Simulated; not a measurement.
Computed with DFT PBE, scalar-relativistic, plane waves, PAW. Settings: cutoff 420 eV, Γ-centred meshes spaced at most about 0.3 Å⁻¹, and about 0.25 Å⁻¹ or finer for metals (2π included), Gaussian smearing. No spin polarisation.

Formation energies are uncorrected and refer to the elements' standard structures at the same level (O₂ as a molecule). The references include grey tin.

Temperature and zero-point effects are left out. Larger cells and other orderings weren't all tried, so the list isn't exhaustive. Kohn–Sham gaps at this level usually fall short of measured ones.

A search for La₂SnO₄ gave 4 distinct relaxed structures. Coordination counts O atoms around La and Sn (those within 1.25 times the shortest such distance or 1.15 times the sum of covalent radii, 1.27 where that leaves under three; a plus sign parts nearer from farther groups; the shortest distance is added where it exceeds 1.18 times the sum of covalent radii). Cells relaxed within their symmetry can be saddle points.

Q: Which structure of La₂SnO₄ came out lowest?

A: The one with space group I4mm (No. 107), reached from: a cell proposed by chemical analogy. It has a = 4.092 Å, c = 14.578 Å, 17.4 Å³/atom, a gap of 1.78 eV on the mesh. Around La on its first site lie 8 O at 2.51–2.57 Å and 4 Sn at 3.76 Å; around La on its second site lie 4 O at 2.31 Å and 4 Sn at 3.73 Å; Sn has 4 O at 2.22 Å and 8 La at 3.73–3.76 Å; around O on its first site lie 2 Sn at 2.22 Å, 2 La at 2.57 Å and 5 O at 2.89–3.00 Å; 1 more site not described. Its energy over the elements is −2.718 eV/atom. It lies below the elements, which doesn't yet make it stable against other compounds or structures. An observed structure of this formula, if there is one, may be missing.

```
La Sn O
1.0
    -2.04609    2.04609    7.28906
     2.04609   -2.04609    7.28906
     2.04609    2.04609   -7.28906
La Sn O
2 1 4
Direct
  0.36492 0.36492 0.00000
  0.69182 0.69182 0.00000
  0.03000 0.03000 0.00000
  0.97112 0.47112 0.50000
  0.47112 0.97112 0.50000
  0.26551 0.76551 0.50000
  0.76551 0.26551 0.50000
```

Q: How much higher is the I4/mmm structure with 16.7 Å³/atom and coordination La 4+4, Sn 4 (reached from: In2CuO4 type (I4/mmm))?

A: 154 meV/atom. It has no gap on its mesh.

Q: How much higher is the R-3m structure with 17.0 Å³/atom and coordination La 7, Sn 6 from 2.7 Å (reached from: BaCu4As2 type (R-3m))?

A: 90 meV/atom. Its gap on the mesh is 1.39 eV.

Some structure types and database cells were kept out of the candidates from the start, so a known form may be missing.
